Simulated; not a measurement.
**Be₂C (antifluorite) under strain**

Be₂C built on the antifluorite prototype, relaxed with r2SCAN in a PAW code. The symmetry is Fm-3m (No. 225, cubic); conventional cell a = 4.321 Å, 6.72 Å³ an atom. Around C lie 8 Be at 1.87 Å; around Be lie 4 C at 1.87 Å.

The axes x, y and z are those of this cell:
```
CELL_PARAMETERS angstrom
0.00000 2.16049 2.16049
2.16049 0.00000 2.16049
2.16049 2.16049 0.00000
ATOMIC_POSITIONS crystal
C 0.00000 0.00000 0.00000
Be 0.25000 0.25000 0.25000
Be 0.75000 0.75000 0.75000
```

Unstrained: PBE gives an indirect gap of 1.173 eV, from Γ to X; the least direct gap is 4.147 eV at Γ. The r2SCAN gap is indirect, 1.531 eV (Γ to X), below the direct gap of 4.648 eV at Γ. The HSE06 gap is indirect, 1.912 eV (Γ to X), below the direct gap of 5.144 eV at Γ. Meshes: PBE 10×10×10, r2SCAN 10×10×10, HSE06 8×8×8. Strains are changes of length per length. After each strain the atoms were relaxed again with r2SCAN in this cell and within any symmetry left, so distortions that break it or need a larger cell weren't tested; points keep the names that they have in the unstrained zone. Calculated for a static, non-magnetic cell.

Changes of the least gap in eV (an overlap counts as a negative gap):
```tsv
strain	volume change (%)	space group	PBE	r2SCAN	HSE06	energy rise, r2SCAN (meV/atom)
epitaxial +2.0 % in the xy plane, free normal strain -0.03 %	+4.0	I4/mmm	-0.303	-0.317	-0.320	9.9
uniaxial +3.0 % along [111]	+3.0	R-3m	-0.047	-0.050	-0.044	8.4
epitaxial -0.5 % in the xy plane, free normal strain +0.02 %	-1.0	I4/mmm	-0.035	-0.035	-0.034	0.6
epitaxial -2.5 % in the plane normal to [111], free normal strain +0.73 %	-4.2	R-3m	-0.041	-0.039	-0.021	15.0
uniaxial -0.5 % along z	-0.5	I4/mmm	-0.073	-0.074	-0.074	0.3
```

Epitaxial +2.0 % in the xy plane, free normal strain -0.03 %. HSE06: the gap goes from 1.912 to 1.592 eV (-0.320 eV); the X points, equivalent before, split by 279 meV, and the conduction bottom lies at those like (1/2, 1/2, 0); with r2SCAN the top three valence levels at Γ, degenerate before, become 1+2 from the top over 163 meV. Stress change with r2SCAN, compression positive: xx -11.34, yy -11.34, zz 0.00 GPa.

Uniaxial +3.0 % along [111], other directions held. HSE06: the gap goes from 1.912 to 1.868 eV (-0.044 eV); with r2SCAN the top three valence levels at Γ, degenerate before, become 2+1 from the top over 76 meV. Stress change with r2SCAN, compression positive: xx -5.51, yy -5.51, zz -5.51, xy -3.54, xz -3.54, yz -3.54 GPa.

Epitaxial -0.5 % in the xy plane, free normal strain +0.02 %. HSE06: the gap goes from 1.912 to 1.878 eV (-0.034 eV); with r2SCAN the top three valence levels at Γ, degenerate before, become 2+1 from the top over 45 meV. Stress change with r2SCAN, compression positive: xx +3.13, yy +3.13, zz -0.01 GPa.

Epitaxial -2.5 % in the plane normal to [111], free normal strain +0.73 %. HSE06: the gap goes from 1.912 to 1.890 eV (-0.021 eV); with r2SCAN the top three valence levels at Γ, degenerate before, become 2+1 from the top over 144 meV. Stress change with r2SCAN, compression positive: xx +10.03, yy +10.03, zz +10.03, xy -5.01, xz -5.01, yz -5.01 GPa.

Uniaxial -0.5 % along z, other directions held. HSE06: the gap goes from 1.912 to 1.838 eV (-0.074 eV); the X points, equivalent before, split by 72 meV, and the conduction bottom lies at those like (1/2, 1/2, 0); with r2SCAN the top three valence levels at Γ, degenerate before, become 1+2 from the top over 43 meV. Stress change with r2SCAN, compression positive: xx +0.04, yy +0.04, zz +3.06 GPa.

The meshes of the hybrids are coarse, so their gaps aren't converged to the digits shown.

The splittings at Γ are without spin-orbit coupling, which regroups them where it is of like size.

Wall times with 3 atoms in the input: PBE single point (6 runs), 0.48 to 0.77 s each; r2SCAN single point (6 runs), 0.85 to 1.4 s each; HSE06 single point (6 runs), 18 to 22 s each. They ran on 4 threads of Arm Neoverse V1. Launch command: `dft run input.yaml --threads 4 --pin off --max-ram 4608MiB --backend cpu --events-out ev --progress --plain --runs-dir out`. Each time covers all that its run computed. The hosts were shared with other jobs. The program was a development build.
